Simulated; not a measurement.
ThRh2Si2 (ThCr2Si2-type structure)

**The experiment.** The Crystallography Open Database holds a cell as deposited of tetragonal ThRh2Si2 (space group I4/mmm), temperature not stated (1984): a, c = 4.089, 10.018 Å, 16.75 Å³/atom.

Computed with an electronic-structure code (plane waves, PAW, 420 eV cutoff): PBE, scalar-relativistic, no spin polarisation, Γ-centred 10×10×10 mesh, 0.05 eV Gaussian smearing. The datasets are the program's generated set soft_2.

```xyz
5
Lattice="-2.0581 2.0581 5.0828 2.0581 -2.0581 5.0828 2.0581 2.0581 -5.0828" Properties=species:S:1:pos:R:3 pbc="T T T"
Th    0.0000    0.0000    0.0000
Rh    0.0000    2.0581    2.5414
Rh    2.0581    0.0000    2.5414
Si    0.0000    0.0000    3.8499
Si    0.0000    0.0000    6.3157
```

The start was a prototype's sites filled with these elements; the Crystallography Open Database holds the compound in this structure.

The geometry was relaxed with PBE and stays fixed; the gap of the first row includes a band path, the others are on their meshes. A negative pressure means that the level wants a smaller cell.

```tsv
level	k-mesh	gap (eV)	P (GPa)	f electrons (Löwdin)	rough cost (core-min)
PBE	10×10×10	metal	0.0	0.55	–
```

(1) One more run on this cell gave a gap of zero (metallic), a pressure of -5.4 GPa. Which level was it?
A. r²SCAN (10×10×10, 500 eV)
B. PBE with spin–orbit coupling (10×10×10)
C. PBEsol (10×10×10)
D. LDA (10×10×10)

(2) One more run on this cell gave a gap of zero (metallic), a pressure of -8.6 GPa. Which level was it?
A. LDA (10×10×10)
B. r²SCAN (10×10×10, 500 eV)
C. PBE with spin–orbit coupling (10×10×10)
D. PBEsol (10×10×10)

Answers:

(1) C.

(2) A.

The levels offered and not asked for:
```tsv
level	k-mesh	gap (eV)	P (GPa)	f electrons (Löwdin)	rough cost (core-min)
r²SCAN	10×10×10, 500 eV	metal	-2.0	0.52	1.1
PBE with spin–orbit coupling	10×10×10	metal	-0.2	0.53	4
```

**Why the levels differ.**

To first order a pressure P at this geometry moves the equilibrium volume by ΔV/V ≈ P/B0, with B0 = 168 GPa from PBE's equation of state: r²SCAN −2.03/167.6 = −1.2 %, about 17.0 Å³/atom; PBEsol −5.39/167.6 = −3.2 %, about 16.7 Å³/atom; LDA −8.63/167.6 = −5.1 %, about 16.3 Å³/atom (from 17.22). These are estimates, not relaxations.

The database's cell has 16.75 Å³/atom; among these estimates PBEsol comes closest.

The pressures rise from LDA over PBEsol to PBE. The gradient terms favour an uneven density and so weaken the binding; PBEsol's are smaller than PBE's, and LDA has none.

**Comparison.** The computed cell (4.116, 10.166 Å, 17.22 Å³/atom) differs from the database's by +2.8 % in volume, about +0.9 % in length. The axes miss by +0.7 %, +1.5 %. PBE usually overestimates volumes by a few per cent. Spin–orbit coupling, left out, also moves the volume of such heavy elements' compounds.

Pressures are a third of the stress tensor's trace; costs are rough, on shared cores (Arm Neoverse V1).
